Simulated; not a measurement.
Theory: DFT PBE, scalar-relativistic, plane waves, PAW, and for the lanthanide a 4f-in-core norm-conserving potential. Cutoff 630 eV, Γ-centred meshes of about 0.25 Å⁻¹ or finer for metals and 0.3 Å⁻¹ for insulators (2π included), Gaussian smearing. No spin polarisation.

Relaxed structures of Ca4Dy, with energies over the first row. Coordination counts all near atoms (those within 1.25 times the shortest distance at each site; a plus sign parts nearer from farther groups; a slash parts the counts of unlike sites).

```tsv
#	form	sites	V (Å³/atom)	coordination	ΔE (meV/atom)
1	Cmmm	Ca 4g, 4j; Dy 2a	44.1	Ca 4+4, Dy 8	0
2	P4/mmm	Ca 1a, 2h, 1b; Dy 1d	44.1	Ca 4/1+4/8+4, Dy 6	97
```

A further structure, relaxed alike:

```
Ca Dy
1.0
     4.71059    0.00000    0.00000
     0.00000    4.71059    0.00000
     0.00000    0.00000    9.19160
Ca Dy
4 1
Direct
  0.00000 0.50000 0.50000
  0.50000 0.00000 0.50000
  0.00000 0.00000 0.18861
  0.00000 0.00000 0.81139
  0.50000 0.50000 0.00000
```

Question: Where does it fall in the ranking, and at what energy?

Answer: It is the lowest, 22 meV/atom below row 1, with space group P4/mmm (No. 123) and 40.8 Å³/atom. Counting all near atoms, this cell has Ca 4+4/9, Dy 8 and row 1 has Ca 4+4, Dy 8. Around Ca on a site of symmetry mmm lie 4 Ca at 3.33 Å and 4 Ca at 3.71 Å; Ca on a site of symmetry 4mm is surrounded by 1 Ca at 3.47 Å, 4 Ca at 3.71 Å and 4 Dy at 3.76 Å; Dy has 8 Ca at 3.76 Å.

Even the lowest cell shown lies +0.38 eV/atom against the elements' standard structures at this level. The k mesh leaves some 4 meV/atom of noise in the energy of each metallic cell. The further cell has imaginary phonons (to 88i cm⁻¹), so it is a saddle point at this level. Other cells relaxed within their symmetry can be saddle points. Some structure types and database cells were kept out of the candidates from the start, so a known form may be missing.

The lanthanide is trivalent by construction, without f bands, f moments or other valences. The reference runs of the other elements, and any phases without the lanthanide, used 420 eV, which shifts energies against them by under 10 meV/atom. The lanthanide's reference is the lowest of its hcp, dhcp and fcc cells.

Wall times, where recorded: PBE cell relaxation (3 runs, 5 atoms), 3.7 to 4.6 min each on one thread; PBE phonon run, 23 min on 3 threads. They ran on Arm Neoverse N1. Launch command of the longest: `dft run input.yaml --threads 3 --pin off --max-ram 8448MiB --backend cpu --events-out ev --progress --plain --runs-dir out`. Each time covers all that its run computed. The hosts were shared, so the times are rough. The program was a development build.
